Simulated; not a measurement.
## A sheet of SiGe under strain

A free-standing layer, 2 atoms in a cell of 3.921 × 3.921 Å at 120° (honeycomb type), 0.59 Å between its outer nuclei, built from a prototype, its stability not tested in these runs. The program: PBE+D3(BJ), PAW, 420 eV, 12×12×1 mesh. It is strained by x per cent equally along both axes, atoms relaxed; y is the tensile stress along x per length. The small cell can't ripple, as a free sheet would under compression.

```tsv
x (%)	y (N/m)
-4.0	-3.66
-2.0	-1.72
0.0	0.00
2.0	1.48
4.0	2.69
7.0	?
```

Task: Fit y = c1 x + c2 x² to the other rows, give the stiffness, and predict the missing row.

Result: Least squares on the rows shown. y = 0.7950 x − 0.03029 x². The stiffness C11 + C12 is 100 c1 = 80 N/m, and the parabola would peak at x = 13 %, far outside the rows, so that is no strength. At x = 7.0 the fit asked for gives 4.08 N/m. The run gave 3.85 N/m, so the fit is 0.23 N/m too high, 3.1 % of the span of the series, against an rms of 0.008 N/m on the fitted rows. The row lies outside the fitted range. With a term in x³ added, a fit to the same known rows predicts 3.95 N/m, which recovers part of the miss; the known rows don't hold the rest. The records add, with no proof that it causes the miss: the gap is closed there and open in the run one row up.

Wall-clock times with 2 atoms in the input, where recorded: PBE+D3(BJ) relaxation (5 runs), 30 to 42 s each; PBE+D3(BJ) cell relaxation, 66 s. They ran on one thread (processor not recorded). The times give a sense of scale, and aren't a controlled comparison. The program was a development build.
